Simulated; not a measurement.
Theory: DFT PBE, scalar-relativistic, plane waves, PAW. All cells share a 420 eV cutoff and Γ-centred k meshes spaced at most about 0.3 Å⁻¹ (2π included). No spin polarisation in the final relaxations.

All energies are static (0 K, no zero-point motion).

Compare these two cells of Mg2ZnO3, each relaxed at this level.

A.

```
CELL_PARAMETERS angstrom
-1.51511 2.13866 4.53694
1.51511 -2.13866 4.53694
1.51511 2.13866 -4.53694
ATOMIC_POSITIONS crystal
Mg 0.16559 0.16559 0.00000
Mg 0.83441 0.83441 0.00000
Zn 0.50000 0.50000 0.00000
O 0.00000 0.50000 0.50000
O 0.67107 0.17107 0.50000
O 0.32893 0.82893 0.50000
```

B.

```
CELL_PARAMETERS angstrom
-1.63721 1.63721 6.85765
1.63721 -1.63721 6.85765
1.63721 1.63721 -6.85765
ATOMIC_POSITIONS crystal
Mg 0.66630 0.66630 0.00000
Mg 0.33370 0.33370 0.00000
Zn 0.00000 0.00000 0.00000
O 0.58452 0.08452 0.50000
O 0.25000 0.75000 0.50000
O 0.91548 0.41548 0.50000
```

Question: Which is lower in energy, and by how much?

Answer: A is lower, by 16 meV/atom. A has Mg and Zn ordered on rock salt sites, space group Immm (No. 71), 9.8 Å³/atom and a gap of 2.70 eV on its mesh; B has Mg and Zn ordered on zinc blende sites, space group I-4m2 (No. 119), 12.3 Å³/atom and a gap of 2.24 eV. Counting O atoms around Mg and Zn (those within 1.25 times the shortest such distance or 1.15 times the sum of covalent radii), A has Mg 6, Zn 6 and B has Mg 4, Zn 4. The denser one is the lower, and pressure would at first widen the difference. In A, Mg has 6 O at 2.12–2.14 Å; Zn has 6 O at 2.14–2.17 Å; around O on a site of symmetry mmm lie 4 Mg at 2.13 Å and 2 Zn at 2.14 Å; 1 more site not described. In B, Mg is surrounded by 4 O at 1.98–2.00 Å; Zn has 4 O at 2.01 Å; O on a site of symmetry 2mm has 2 Mg at 1.98 Å and 2 Zn at 2.01 Å; 1 more site not described. Both come from invented guesses.

Kohn–Sham gaps at this level usually fall short of measured ones. With atoms moved at random, Immm came back. Other cells relaxed within their symmetry can be saddle points.

Time and hardware: of two of the runs behind this (PBE cell relaxation; inputs of 6 atoms), the shorter needed 32 s of wall time and the longer 2.8 min, on one thread of Intel Xeon 6975P-C (Granite Rapids). Launch command: `dft run input.yaml --threads 1 --pin off --max-ram 2560MiB --backend cpu --events-out ev --progress --plain --runs-dir out`. The hosts were shared, and the program was a development build.
